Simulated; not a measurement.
Charge transition levels of H started on an O site in rocksalt MgO

Supercell of 64 atoms (a = 8.429 Å, b = 8.429 Å, c = 8.429 Å, α = 90.00°, β = 90.00°, γ = 90.00°), the single k point (¼, ¼, ¼) without its symmetry partners, the program with PAW and plane waves, without spin–orbit coupling. Each charge state was relaxed with PBEsol; other functionals are single points on PBEsol atoms; where several starts ran, each row takes the lowest. The valence top and gap of the host come from its small cell on a dense mesh, with the band extrema sought between the mesh points, lined up by the mean potential. Energies hold the monopole and alignment terms (assumed dielectric constant 9.8) and put the Fermi level at the host's valence top.

PBEsol (host gap 4.62 eV):

```tsv
charge	energy less that of q = +1 (eV)	moment (μB)	nearest atoms to the placed atom or the middle of the vacant sites (Å)
+1	0.000	0 (no spin)	Mg 2.19, Mg 2.19, Mg 2.19, Mg 2.20, Mg 2.20, Mg 2.20
0*	5.220	1.0	Mg 2.18, Mg 2.18, Mg 2.18, Mg 2.18, Mg 2.18, Mg 2.19
−1	10.512	0 (no spin)	Mg 1.74, Mg 1.74, Mg 1.74, O 2.19, O 2.19, O 2.19
```

Where do the PBEsol transition levels lie? A level (q/q′) is [E(q′) − E(q)]/(q − q′).

Among the charges computed, from the valence top: (+1/0) at 5.22 eV (with a starred state), above the gap; (0/−1) at 5.29 eV (with a starred state), above the gap.

HSE06 (host gap 6.46 eV):

```csv
charge,energy less that of q = +1 (eV),moment (μB),nearest atoms to the placed atom or the middle of the vacant sites (Å)
+1,0.000,0 (no spin),"Mg 2.19, Mg 2.19, Mg 2.19, Mg 2.20, Mg 2.20, Mg 2.20"
−1,13.062,0 (no spin),"Mg 1.74, Mg 1.74, Mg 1.74, O 2.19, O 2.19, O 2.19"
```

Where do the HSE06 transition levels lie? A level (q/q′) is [E(q′) − E(q)]/(q − q′).

Among the charges computed, from the valence top: (+1/−1) at 6.53 eV, above the gap, across charges that are missing here (it is a level only if those are never the lowest).

* the charge sits partly or wholly in a band of the host, so this cell can't place a level with this state, and a match or miss with it says little.

A level within a few tenths of an eV of an edge may be shallow, or near the edge only because that functional's gap is too small. A cell of this size at one k point can't place a shallow carrier.

Semilocal functionals tend to spread a hole or an electron that a hybrid traps, and a hybrid on PBEsol atoms lacks the distortion that traps it.

Each state relaxed from few starts and may have missed a lower structure; the structure can change with the charge, also beyond the atoms listed.

By PBEsol the host's top filled band at this k point lies 0.10 eV below the valence top and its lowest empty band 0.92 eV above the conduction edge. A charge in those bands shifts the levels by as much, and the point-charge term doesn't apply to it.

A level outside the gap means that one of its two charge states isn't stable for a Fermi level in the gap, in this cell.

The results are consistent with hydrogen on the oxygen site acting as a donor that stays in the +1 state for Fermi levels in the gap, though the position of the HSE06 level relative to the conduction edge remains unsettled. In the ionic picture, H⁻ replaces O²⁻, leaving the site with one net positive charge. The hydride 1s shell is already full, so further electrons must enter states derived largely from Mg 3s, which lie high in so ionic an oxide. The weaker attraction of the singly charged anion also explains why the nearest Mg ions sit slightly farther out than in the host.

The −1 state is more than the same centre with added electrons. Its shortest Mg distances fall to 1.74 Å, which suggests that the hydride has moved off the site and that the extra pair occupies the space left behind, much as in an F centre. A charge-density plot would be needed to confirm this. The energies don't show whether hydrogen prefers this site to an interstitial one.

Cost: 15 of the runs behind this (inputs of 2 to 64 atoms) took 0.5 s to 3.8 min of wall time each (median 4.1 s), on 7 to 8 threads of Arm Neoverse V2 (where recorded), plus one NVIDIA GB200 or GB300 GPU for 11 of the runs. Among them: PBEsol single point (5 runs, 2 to 64 atoms), 0.5 to 16 s each on 7 to 8 threads, plus one NVIDIA GB300 GPU for 3 of the runs; PBEsol relaxation (2 runs, 64 atoms), 2.8 to 9.4 s each on one NVIDIA GB200 GPU, with 8 threads; HSE06 single point (7 runs, 2 to 64 atoms), 2.8 s to 3.8 min each on 7 to 8 threads, plus one NVIDIA GB200 or GB300 GPU for 5 of the runs. This isn't a like-for-like benchmark. Some machines were shared, so the times are rough. The program was a development build.
